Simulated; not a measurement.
A 15-atom cell of Y2Lu4O9 built on the B-type structure (relaxed group Cm) at its r2SCAN geometry, run in a PAW code at 2 levels of theory. The cell comes from a prototype generator: it can be a known phase or a hypothetical one. Spin polarisation is off.

The r2SCAN input:
```yaml
crystal:
  lattice:
    - [6.9051993374, -1.7111007265, 0.0033991454]
    - [6.9051993374, 1.7111007265, 0.0033991454]
    - [-1.4997616153, 0.0, 8.3364590866]
  atoms:
    - { symbol: "Y", position: [0.3647591327, 0.3647591327, 0.5141738431] }
    - { symbol: Lu, position: [0.6348861585, 0.6348861585, 0.4873384814] }
    - { symbol: "Y", position: [0.9661437867, 0.9661437867, 0.1859234247] }
    - { symbol: Lu, position: [0.3061213354, 0.3061213354, 0.8618546065] }
    - { symbol: Lu, position: [0.6902366157, 0.6902366157, 0.1366098201] }
    - { symbol: Lu, position: [0.0316765109, 0.0316765109, 0.815818435] }
    - { symbol: O, position: [0.8726181376, 0.8726181376, 0.7204924474] }
    - { symbol: O, position: [0.1728763488, 0.1728763488, 0.9683550974] }
    - { symbol: O, position: [0.2078675823, 0.2078675823, 0.6207765177] }
    - { symbol: O, position: [0.5333357254, 0.5333357254, 0.6617699364] }
    - { symbol: O, position: [0.4747124673, 0.4747124673, 0.3484338064] }
    - { symbol: O, position: [0.4988868183, 0.4988868183, -0.0007661452] }
    - { symbol: O, position: [0.8226733305, 0.8226733305, 0.0272373978] }
    - { symbol: O, position: [0.794246238, 0.794246238, 0.3703001324] }
    - { symbol: O, position: [0.128959822, 0.128959822, 0.2816821988] }
kpoints:
  mp_grid: { grid: [8, 8, 4] }
  band_path:
    path:
      - [0.0, 0.0, 0.0]
      - [-0.2658451097, 0.2658451097, 0.0]
      - [0.2658451097, 0.7341548903, 0.0]
      - [0.5, 0.5, 0.0]
      - [0.5, 0.5, -0.5]
      - [0.2612833012, 0.7387166988, -0.5]
      - [-0.2612833012, 0.2612833012, -0.5]
      - [0.0, 0.0, -0.5]
      - [0.0, 0.5, -0.5]
    npoints: 1
hamiltonian:
  xc: r2scan
scf:
  occupations: { method: fixed }
  n_extra_bands: 7
output:
  forces: true
  stress: true
  eigenvalues: true
  write_density: true
  write_potential: true
  elf: true
  volumetric_format: npy
```

Main results, then, where recorded, the levels near the gap in eV from the Fermi energy (columns number the bands from 0), one row a point of the path (Γ, C, C₂, Y₂, M₂, D, D₂, A, L₂):
```
Crystal: 15 atoms, lattice volume = 197.016 Å³
Symmetry: 2 space group operations
Space group: Cm (ITA 8)
```
```
Basis set: ecut = 500 eV, 5013 PW (Γ), FFT grids on a1−a2, a2, a3
k-points: 78 of 256 (time reversal used)
SCF converged after 11 iterations
Free energy (F): -71845.515741 eV
Fermi energy:    11.538717 eV
--- Forces (eV/Å), atoms counted from 1 ---
  atom   1  Y       0.00040      0.00000      0.00158
  atom   2  Lu      0.00000      0.00000      0.00213
  atom   3  Y       0.00035      0.00000      0.00079
  atom   4  Lu      0.00053      0.00000    -0.00137
  atom   5  Lu      0.00013      0.00000    -0.00094
  atom   6  Lu    -0.00023      0.00000    -0.00160
  atom   7  O     -0.00019      0.00000    -0.00017
  atom   8  O     -0.00008      0.00000      0.00122
  atom   9  O       0.00012      0.00000    -0.00038
  atom  10  O       0.00015      0.00000    -0.00077
  atom  11  O     -0.00107      0.00000    -0.00064
  atom  12  O     -0.00055      0.00000      0.00117
  atom  13  O     -0.00015      0.00000      0.00018
  atom  14  O       0.00008      0.00000    -0.00070
  atom  15  O       0.00049      0.00000    -0.00045
--- Stress (GPa, compression-positive) ---
        0.007542       0.000000       0.003667
        0.000000       0.006727       0.000000
        0.003667       0.000000       0.011712
  P = ⅓ Tr σ = 0.0087 GPa (0.087 kbar)
```
```tsv
band_84	band_85	band_86	band_87	band_88	band_89	band_90
-0.318	-0.209	-0.104	0.000	4.663	5.194	5.270
-0.577	-0.476	-0.387	-0.206	5.424	5.739	6.069
-0.577	-0.476	-0.387	-0.206	5.424	5.739	6.069
-0.464	-0.393	-0.256	-0.220	4.462	5.331	5.580
-0.375	-0.343	-0.261	-0.070	4.778	5.160	5.763
-0.604	-0.540	-0.368	-0.316	5.508	5.782	5.970
-0.604	-0.540	-0.368	-0.316	5.508	5.782	5.970
-0.478	-0.347	-0.190	-0.067	5.082	5.203	5.515
-0.667	-0.574	-0.353	-0.305	5.508	5.757	6.021
```

r2SCAN gives an indirect gap of 4.46 eV, from Γ to Y₂; the least direct gap is 4.66 eV at Y₂–Γ (0.25 of the way from Y₂).

Q: In the first input these blocks are replaced (the band path and keys that only write files left aside):
```yaml
kpoints:
  mp_grid: { grid: [4, 4, 2] }
hamiltonian:
  xc: pbe0
```
What comes out?

A:
```
Basis set: ecut = 420 eV, 3853 PW (Γ), FFT grids on a1−a2, a2, a3
k-points: 14 of 32 (time reversal used)
Exchange kernel: α = 0.2500, full range, Wigner–Seitz truncation, v(0) = 11245.9920 eV·Å³, q-mesh 4×4×2
hybrid outer 1: dexx = +1.345e-1 eV, tail = 2.20e-3 eV
hybrid outer 2: dexx = +1.134e-5 eV, tail = 9.54e-7 eV, Δε = 7.61e-3 eV, ΔF = 7.88e-3 eV/Å
hybrid outer 3: dexx = +1.128e-8 eV, tail = 3.82e-9 eV, Δε = 1.11e-4 eV, ΔF = 1.79e-4 eV/Å
hybrid SCF converged: 3 outer / 17 inner (+3 warm-up)
Free energy (F): -71758.975682 eV
Fermi energy:    10.274635 eV
--- Forces (eV/Å), atoms counted from 1 ---
  atom   1  Y     -0.03985      0.00000    -0.07448
  atom   2  Lu      0.05096      0.00000      0.01420
  atom   3  Y       0.02433      0.00000      0.02561
  atom   4  Lu      0.01693      0.00000    -0.01459
  atom   5  Lu    -0.00791      0.00000    -0.00225
  atom   6  Lu    -0.01561      0.00000      0.01617
  atom   7  O       0.01690      0.00000    -0.10009
  atom   8  O       0.00065      0.00000      0.01339
  atom   9  O       0.04858      0.00000    -0.01117
  atom  10  O     -0.07463      0.00000    -0.03847
  atom  11  O     -0.07220      0.00000    -0.10185
  atom  12  O     -0.03760      0.00000      0.08523
  atom  13  O       0.11828      0.00000      0.08682
  atom  14  O       0.08815      0.00000      0.13321
  atom  15  O     -0.11695      0.00000    -0.03174
--- Stress (GPa, compression-positive) ---
        0.569999       0.000000      -0.142718
        0.000000       0.705163       0.000000
       -0.142718       0.000000       0.731279
  P = ⅓ Tr σ = 0.6688 GPa (6.688 kbar)
```
```tsv
band_84	band_85	band_86	band_87	band_88	band_89	band_90
-0.327	-0.237	-0.071	0.000	6.543	7.127	7.272
-0.580	-0.461	-0.435	-0.224	7.442	7.760	8.096
-0.580	-0.461	-0.435	-0.224	7.442	7.760	8.096
-0.539	-0.467	-0.313	-0.257	6.393	7.336	7.593
-0.403	-0.397	-0.300	-0.094	6.749	7.122	7.798
-0.621	-0.578	-0.429	-0.329	7.519	7.815	7.979
-0.621	-0.578	-0.429	-0.329	7.519	7.815	7.979
-0.636	-0.419	-0.139	-0.071	7.050	7.195	7.531
-0.723	-0.593	-0.400	-0.305	7.515	7.774	8.062
```
The PBE0 gap is indirect, 6.39 eV (Γ to Y₂), below the direct gap of 6.54 eV at Γ. With the atoms held, the mean pressure is +0.7 GPa (compression positive). (The program warns that its thresholds are loose for a hybrid's stress.)

Small level splittings and stresses of the hybrids carry the error of their coarser meshes.

Totals of different functionals can't be compared.

The runs are scalar-relativistic, without spin-orbit coupling.

The meshes of the hybrids are coarse, so their gaps aren't converged to the digits shown.

Wall-clock times with 15 atoms in the input: PBE band structure, 18 s; r2SCAN single point, 22 s; r2SCAN relaxation, 69 s; PBE relaxation, 1.7 min; PBE0 single point, 2 min. They ran on one NVIDIA H100 GPU, with 2 threads of AMD EPYC 7R13 (Zen 3). Each time covers all that its run computed. The hosts were shared, so the times are rough. The program was a development build.
